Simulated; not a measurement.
**What DFT gives for BW**

```
CELL_PARAMETERS angstrom
4.38445 0.00000 0.00000
0.00000 5.94437 0.00000
0.00000 0.00000 3.18692
ATOMIC_POSITIONS crystal
W 0.12500 0.18000 0.25000
W 0.87500 0.82000 0.75000
W 0.62500 0.32000 0.75000
W 0.37500 0.68000 0.25000
B 0.61000 0.04000 0.25000
B 0.39000 0.96000 0.75000
B 0.11000 0.46000 0.75000
B 0.89000 0.54000 0.25000
```

The numbers come from plane-wave PAW DFT: PBE, no spin polarisation, 420 eV, 7×6×10 Γ-centred k points, fermi-dirac occupations (width 0.1 eV). Nothing was relaxed.

- Electronic structure: It is a metal, with about 3.8 states/eV a cell as the mean within 0.25 eV of the Fermi level, mostly W d (82 %) and B p (13 %).
- Forces: The largest is on W1 (and as large on other atoms): 0.68 eV/Å, components (-0.63, -0.26, 0.00). It makes 136° with the line to a nearest neighbour, B5 at 2.28 Å, pointing away from it.
- Formation energy: -0.30 eV an atom against the elements' usual phases (free molecules for gases, crystals otherwise, with no correction for O₂ or N₂), so it is bound against them; other compounds may still compete. Relaxing would lower it.
- Stress: The pressure is 6.0 GPa (compression positive), so with the atoms held at these fractions the cell would first expand. The principal stresses -3.4, 3.7, 17.7 GPa differ, so its shape would change too.
- Charges: Bader charges in e: B -0.81, W +0.81. In the mean W gives up most and B takes most, against the order of Pauling's electronegativities.

Origin: a known structure type with other elements, at an estimated volume, so it need not be a known compound.

The run behind this (8 atoms in its input) took 90 s on one thread (processor not recorded). The program was a development build.
